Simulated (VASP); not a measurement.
# C: relaxed cell and band gap, by functional

C, P6_3/mmc (no. 194), 4 atoms in the cell.

| Functional | Volume (Å³/atom) | Change from the starting volume (fraction) | Gap, path and mesh (eV) |
|---|---|---|---|
| XC = PE R2SCAN, XC_C = 1 0 | 10.23 | 0.164 | 0.00 |
| XC = PE R2SCAN, XC_C = 0.75 0.25 | 9.86 | 0.121 | 0.00 |
| XC = PE R2SCAN, XC_C = 0.5 0.5 | 9.44 | 0.073 | 0.00 |
| XC = PE R2SCAN, XC_C = 0.25 0.75 | 9.22 | 0.048 | 0.00 |
| XC = PE R2SCAN, XC_C = 0 1 | 8.99 | 0.023 | 0.00 |

Limits: A zero gap at this level doesn't show that the crystal is a metal; rows 1, 2, 3: without a dispersion term, layers or chains that it would hold together drift apart.

## Input of the first row

INCAR.step1:
```
PREC = Accurate ; ENCUT = 600
EDIFF = 1E-5 ; ISMEAR = 0
SIGMA = 0.02 ; LREAL = False
LASPH = True ; GGA_COMPAT = False
ALGO = Normal ; NELM = 150
ISIF = 2 ; LWAVE = True
LCHARG = False ; GGA = PE
KPAR = 4
```

INCAR.step2:
```
PREC = Accurate ; ENCUT = 600
EDIFF = 1E-7 ; ISMEAR = 0
SIGMA = 0.02 ; LREAL = False
LASPH = True ; GGA_COMPAT = False
ALGO = Normal ; NELM = 150
ISIF = 3 ; LWAVE = False
LCHARG = False ; XC = PE R2SCAN
XC_C = 1 0 ; LMIXTAU = True
IBRION = 2 ; EDIFFG = -0.005
NSW = 60 ; ISTART = 1
KPAR = 4
```

INCAR.step3, as INCAR.step2 but for:
```
- NSW = 60
- ISTART = 1
+ NSW = 40
```

INCAR.step4, as INCAR.step3 but for:
```
- ISIF = 3
- IBRION = 2
- EDIFFG = -0.005
- NSW = 40
+ ISIF = 2
+ NBANDS = 16
```

KPOINTS:
```
k-points
0
Gamma
  9 9 3
```

KPOINTS_OPT:
```
path GMKGALHA,LM,KH
8
line-mode
reciprocal
 0.0000000000  0.0000000000  0.0000000000  G
 0.5000000000  0.0000000000  0.0000000000  M

 0.5000000000  0.0000000000  0.0000000000  M
 0.3333333333  0.3333333333  0.0000000000  K

 0.3333333333  0.3333333333  0.0000000000  K
 0.0000000000  0.0000000000  0.0000000000  G

 0.0000000000  0.0000000000  0.0000000000  G
 0.0000000000  0.0000000000  0.5000000000  A

 0.0000000000  0.0000000000  0.5000000000  A
 0.5000000000  0.0000000000  0.5000000000  L

 0.5000000000  0.0000000000  0.5000000000  L
 0.3333333333  0.3333333333  0.5000000000  H

 0.3333333333  0.3333333333  0.5000000000  H
 0.0000000000  0.0000000000  0.5000000000  A

 0.5000000000  0.0000000000  0.5000000000  L
 0.5000000000  0.0000000000  0.0000000000  M

 0.3333333333  0.3333333333  0.0000000000  K
 0.3333333333  0.3333333333  0.5000000000  H
```

POSCAR.step1:
```
C
1.0
    2.4610000000      0.0000000000      0.0000000000
   -1.2305000000      2.1312885187      0.0000000000
    0.0000000000      0.0000000000      6.7080000000
C
4
Direct
    0.0000000000      0.0000000000      0.2500000000
    0.0000000000      0.0000000000      0.7500000000
    0.3333333333      0.6666666667      0.2500000000
    0.6666666667      0.3333333333      0.7500000000
```

Commands (each step's output is kept before the next begins):
```
cat potpaw_PBE.64/C/POTCAR > POTCAR
cp INCAR.step1 INCAR
cp POSCAR.step1 POSCAR
mpirun -np 4 vasp_std > vasp.out
cp INCAR.step2 INCAR
mpirun -np 4 vasp_std > vasp.out
cp CONTCAR POSCAR
rm WAVECAR CHG
cp INCAR.step3 INCAR
mpirun -np 4 vasp_std > vasp.out
cp CONTCAR POSCAR
rm WAVECAR CHG
cp INCAR.step4 INCAR
mpirun -np 4 vasp_std > vasp.out
```

Changes of the last row against the first:
```
(steps 2 and 3 and 4)
- XC_C = 1 0
+ XC_C = 0 1
```

VASP 6.6.1 took 180 s on 4 cores (Intel Xeon 6975P-C (Granite Rapids)), a shared host.
